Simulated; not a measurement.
**LaCu2 (AlB2 type): zero-pressure volume and bulk modulus with BLYP + D3(BJ)**

The task here is to estimate one member of a computed series from the others.

Computed with an electronic-structure code (DFT BLYP + D3(BJ), scalar-relativistic, plane waves, PAW, unless a step's input says otherwise).

2 further runs of the same task are left out: 1 that didn't finish, 1 set aside as unsound or not needed.

## Starting point

It takes space group P6/mmm (No. 191, hexagonal). Conventional cell: a = 4.356 Å, b = 4.356 Å, c = 3.790 Å, α = 90.00°, β = 90.00°, γ = 120.00°. La (site symmetry 6/mmm) is surrounded by 12 Cu at 3.15 Å. Around Cu (site symmetry -6m2) lie 3 Cu at 2.51 Å.

As a file:

```
La Cu
1.0
     4.35555    0.00000    0.00000
    -2.17777    3.77201    0.00000
     0.00000    0.00000    3.79034
La Cu
1 2
Direct
  0.00000 0.00000 0.00000
  0.33333 0.66667 0.50000
  0.66667 0.33333 0.50000
```

An earlier run on this cell at PBE gave 0.40 GPa at 20.757 Å³/atom (8×8×6 mesh), a metal on this mesh.

The first run:

The input, input.yaml:

```yaml
crystal:
  lattice:
    - [4.3555451627, 0.0, 0.0]
    - [-2.1777725813, 3.7720127583, 0.0]
    - [0.0, 0.0, 3.7903431952]
  atoms:
    - { symbol: La, position: [0.0, 0.0, 0.0] }
    - { symbol: Cu, position: [0.3333333333, 0.6666666667, 0.5] }
    - { symbol: Cu, position: [0.6666666667, 0.3333333333, 0.5] }
basis:
  ecutwfc: 420
  ecutrho_ratio: 4
kpoints:
  mp_grid: { grid: [8, 8, 6] }
hamiltonian:
  xc: blyp
  dispersion: d3bj
scf:
  occupations: { method: gaussian, width: 0.05 }
output:
  forces: true
  stress: true
  eigenvalues: true
relax:
  f_tol: 0.02
  max_steps: 40
  cell: { stress_tol: 0.2, fix: [volume] }
```

Started as:

```
> dft run input.yaml --threads 4 --pin off --max-ram 6144MiB --backend cpu --events-out ev --progress --plain --runs-dir out
```

Among the steps run: At the given cell; Stepping to 20.186 Å³/atom; Stepping to 19.536 Å³/atom; Stepping to 19.542 Å³/atom; Volume × 0.98 of the new zero; Volume × 1.02 of the new zero; Volume × 0.96 of the new zero; Volume × 1.04 of the new zero.

One table of the session follows, with a row left open; its other results are not shown here.

It belongs to the step «Energy and pressure against volume». 

| volume (Å³/atom) | energy (meV/atom) | pressure (GPa) |
| --- | --- | --- |
| 18.760 | 7.56 | 3.29 |
| 19.151 | ? | ? |
| 19.542 | 0.00 | -0.03 |
| 19.932 | 1.92 | -1.52 |
| 20.323 | 7.22 | -2.84 |

Estimate the missing values for volume (Å³/atom) = 19.151.

Worked estimate for «energy (meV/atom)». A straight line through the neighbours (18.760, 7.56) and (19.542, 0.00) gives 7.56 + (0.00 − 7.56) × (19.151 − 18.760) / (19.542 − 18.760) = 3.78; a parabola fitted to 3 rows on both sides gives 1.88.

**Answer.** energy (meV/atom): 1.73; pressure (GPa): 1.53. In «energy (meV/atom)» the line misses by +2.05 and the parabola by +0.15.

Cost: 9 of the runs behind this (inputs of 3 atoms) needed 3.3 to 13 s of wall time each (median 4.4 s), on 4 threads of Arm Neoverse V1. Of these: PBE fixed-volume relaxation, 13 s. The hosts were shared, and the program was a development build.
